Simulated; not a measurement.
The system is HgO.

```xyz
2
Lattice="3.3814 0.0000 0.0000 0.0000 3.3814 0.0000 0.0000 0.0000 3.3814" Properties=species:S:1:pos:R:3 pbc="T T T"
Hg    1.6907    1.6907    1.6907
O     0.0000    0.0000    0.0000
```

The cell was built by a generator and needn't be a form met in nature.

| Quantity | Value |
| --- | --- |
| Program | unnamed code |
| Task | relaxation of cell and atoms |
| Functional | BLYP |
| Potentials or basis | built-in PAW |
| Cutoff | 420 eV (not typed: the program's choice for these potentials) |
| k mesh | 8 × 8 × 8 |
| Occupations | fermi-dirac, width 0.05 eV |
| Spin | no spin polarisation |

At the start: volume 19.33 Å³/atom.

Where does the relaxation end?

It ends after 8 steps and the volume is 14.62 Å³/atom (-24.3 %); space group Pm-3m (No. 221, to 0.05 Å).

The path:
```
step  energy change (eV)  largest force (eV/Å)  volume (Å³)
   1              0.0000                0.0000        38.66
   2             -0.3930                0.0000        33.28
   3             -0.5184                0.0000        28.42
   4             -0.5254                0.0000        29.47
   5             -0.5257                0.0000        29.39
   6             -0.5160                0.0000        29.39
   7             -0.5167                0.0000        29.25
   8             -0.5161                0.0000        29.25
```

Final structure:
```
Hg O
1.0
     3.08105    0.00000    0.00000
     0.00000    3.08105    0.00000
     0.00000    0.00000    3.08105
Hg O
1 1
Direct
  0.50000 0.50000 0.50000
  0.00000 0.00000 0.00000
```

Caveat: the volume moved by over 15 %; the plane-wave basis is chosen anew once the cell has moved, so the energies of steps on either side of that aren't comparable; the pressure holds a Pulay correction of +0.6 GPa for the finite cutoff; the PAW data sets come from PBE, with cores solved anew for the run's functional, which leaves a small shift of forces and pressure.

Run time: the BLYP cell relaxation behind this (2 atoms in its input) took 5.3 s on 2 threads of Arm Neoverse V2, with a peak memory of 0.3 GiB. Command: `dft run input.yaml --threads 2 --pin off --max-ram 5632MiB --backend cpu --events-out ev --progress --plain --runs-dir out`. The host was shared, and the program was a development build.
